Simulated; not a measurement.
Input and command of a plane-wave DFT calculation:

```yaml
crystal:
  lattice:
    - [-3.0904030031, 3.0904030031, 3.3874074566]
    - [3.0904030031, -3.0904030031, 3.3874074566]
    - [3.0904030031, 3.0904030031, -3.3874074566]
  atoms:
    - { symbol: Al, position: [0.75, 0.25, 0.5] }
    - { symbol: Al, position: [0.0, 0.0, 0.0] }
    - { symbol: Ir, position: [0.25, 0.75, 0.5] }
    - { symbol: Ir, position: [0.5, 0.5, 0.0] }
    - { symbol: O, position: [0.0951662199, 0.2902854608, 0.804880759] }
    - { symbol: O, position: [0.0402854608, 0.7354047018, 0.695119241] }
    - { symbol: O, position: [0.4854047018, 0.2902854608, 0.195119241] }
    - { symbol: O, position: [0.0402854608, 0.3451662199, 0.304880759] }
    - { symbol: O, position: [0.6548337801, 0.9597145392, 0.695119241] }
    - { symbol: O, position: [0.7097145392, 0.9048337801, 0.195119241] }
    - { symbol: O, position: [0.2645952982, 0.9597145392, 0.304880759] }
    - { symbol: O, position: [0.7097145392, 0.5145952982, 0.804880759] }
basis:
  ecutwfc: 420
kpoints:
  mp_grid: { grid: [8, 8, 8] }
hamiltonian:
  xc: pbe
scf:
  occupations: { method: gaussian, width: 0.1 }
output:
  forces: true
  stress: true
  eigenvalues: true
relax:
  adjacent_minimum: "off"
  f_tol: 0.01
  max_steps: 80
  cell: { stress_tol: 0.05 }
```

```bash
dft run input.yaml --threads 1 --pin off --max-ram 2560MiB --backend cpu --events-out ev --progress --plain --runs-dir out
```

Processor: AMD EPYC 9R45 96-Core Processor (Zen 5), 1 thread, on a host shared with other jobs.

**Question.** Estimate time, memory and problem size.

**Answer.** About 37 s on 1 thread of AMD EPYC 9R45 96-Core Processor (Zen 5), on a shared host, peak memory 0.75 GiB. It solves 56 bands at 59 k points (the mesh reduced by symmetry) with about 2571 plane waves (on the last cell), in 39 SCF iterations over 6 ionic steps.
